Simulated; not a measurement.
## What settings do to one calculation: Ta started on an In site in spinel CdIn2S4, 14 atoms, charge 0

unnamed code (PAW, plane waves), atoms fixed. The base input:

```yaml
crystal:
  lattice:
    - [0.000000, 5.424743, 5.424743]
    - [5.424743, 0.000000, 5.424743]
    - [5.424743, 5.424743, 0.000000]
  atoms:
    - { symbol: Cd, position: [0.112214, 0.140927, 0.134431] }
    - { symbol: Cd, position: [0.888819, 0.869637, 0.859379] }
    - { symbol: Ta, position: [0.496832, 0.506266, 0.491942] }
    - { symbol: In, position: [0.493797, 0.493015, 0.003767] }
    - { symbol: In, position: [0.493522, 0.003214, 0.497799] }
    - { symbol: In, position: [0.992991, 0.518013, 0.509535] }
    - { symbol: S, position: [0.257300, 0.265137, 0.257880] }
    - { symbol: S, position: [0.275213, 0.240891, 0.714750] }
    - { symbol: S, position: [0.250525, 0.720445, 0.277499] }
    - { symbol: S, position: [0.730160, 0.272817, 0.251684] }
    - { symbol: S, position: [0.728912, 0.740588, 0.268012] }
    - { symbol: S, position: [0.743749, 0.739592, 0.745224] }
    - { symbol: S, position: [0.744376, 0.258805, 0.751384] }
    - { symbol: S, position: [0.265545, 0.756900, 0.747402] }
kpoints:
  mp_grid: { grid: [2, 2, 2], shift: [0.5, 0.5, 0.5] }
hamiltonian:
  xc: pbesol
scf:
  occupations: { method: fermi_dirac, width: 0.01 }
output:
  forces: true
  eigenvalues: true
  stress: true
  populations: true
```

Command:

```sh
dft run in.yaml --threads 8 --pin off --max-ram 13300MiB --runs-dir r --events-out ev --progress --plain
```

It converged in 9 iterations and 3.7 s of wall time on 8 threads of a Neoverse-V1 processor, on a host shared with other runs; peak host memory 0.89 GiB; largest force component 2.14 eV/Å, pressure -1.85 GPa. The cutoff was the default, 420 eV. The base isn't a converged reference: it has few k points, and its atoms are unrelaxed. Each run below changes the keys shown and caps the iterations.

```
run                                                                    changed     ending  iterations  free energy less the base (meV per atom)  rms change of forces (eV/Å)  change of pressure (GPa)  wall time (s, shared host)
  1                                                ecutwfc 480 eV, max_iter 90  converged           9                                      -0.6                        0.000                      0.00                     3.3 CPU
  2                                               max_iter 100, total_charge 6  converged          20                                other zero                        0.277                      0.83                     5.3 CPU
  3                                                       xc rpbe, max_iter 90  converged           9                                other zero                        0.088                      5.58                     3.5 CPU
  4                                 width 0.03 eV, max_iter 90, total_charge 2  converged          10                                other zero                        0.299                     -0.15                     3.8 CPU
  5                               ecutrho_ratio 8, width 0.03 eV, max_iter 100  converged          10                                      -1.2                        0.018                      0.05                     4.1 CPU
  6        max_iter 90, k points the single k point (½, ½, ½), total_charge -2  converged          35                                other zero                        0.734                      1.91                     2.6 CPU
  7                                         width 0.2 eV, xc rpbe, max_iter 50  converged           9                                other zero                        0.121                      5.98                     2.6 CPU
  8  accuracy low (cutoff and grids as in the base), width 0.2 eV, max_iter 90  converged           9                                     -36.8                        0.075                      0.40                     2.5 CPU
```

«Other zero»: another functional, charge or dispersion term moves the zero of energy, so the difference says nothing of accuracy.

Which changes leave the result alone, and which of the same physical model moves the forces most?

The forces move by under 0.002 eV/Å in run 1. Run 8 (accuracy low (cutoff and grids as in the base), width 0.2 eV, max_iter 90) moves them most among the runs with the same functional, charge and dispersion term, by 0.075 eV/Å.
